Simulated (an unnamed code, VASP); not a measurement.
**Two plane-wave programs on MgSe**

```
Mg Se
1.0
     4.15161    0.00000    0.00000
     0.00000    5.87126    0.00000
     0.00000    0.00000    4.15161
Mg Se
2 2
Cartesian
  0.0000 0.0000 0.0000
  2.0758 2.9356 2.0758
  2.0758 1.4678 0.0000
  0.0000 4.4034 2.0758
```

The cell was built by a generator and needn't be a form met in nature.

Alike in both runs: functional LDA; k mesh 6 × 4 × 6; occupations gaussian, width 0.02 eV; no spin polarisation.

The unnamed code relaxed the structure, and its values are those at the end. VASP's run is a single point on that final structure, the one shown.

```csv
,VASP,unnamed code
version,VASP 6.6.1,unnamed code
potentials or method,"VASP PAW LDA potentials, release 64 (Mg, Se)","scalar-relativistic, plane waves, PAW"
plane-wave cutoff (eV),520,420
valence electrons in the cell,16,52
```

VASP gave:

- gap on the k mesh at the Fermi level (eV): 2.57
- least direct gap on the mesh (eV): 2.57
- pressure (GPa): -0.1

**Question.** Which values does the unnamed code return?

**Answer.** gap on the k mesh at the Fermi level (eV): 2.55; least direct gap on the mesh (eV): 2.55; pressure (GPa): 0.0.

The two sets of potentials don't hold the same shells in valence. The unnamed code warned: «pseudo_functional_mismatch».

As with any semilocal functional, this LDA gap is likely too small.

How long it took:

|  | unnamed code | VASP |
| --- | --- | --- |
| wall time | 7.1 s | not given |
| run on | 4 threads | 1 core |
| processor | Intel Xeon Platinum 8259CL (Skylake/Cascade Lake) | Intel Xeon Platinum 8488C (Sapphire Rapids) |
| launch command | `dft run input.yaml --threads 4 --pin off --max-ram 10240MiB --backend cpu --events-out ev --progress --plain --runs-dir out` | `mpirun -np 1 vasp_std > vasp.out` |

Each run was timed once on a shared host, so it is rough. The unnamed code's time covers its whole relaxation, of 2 steps. The unnamed code was a development build.
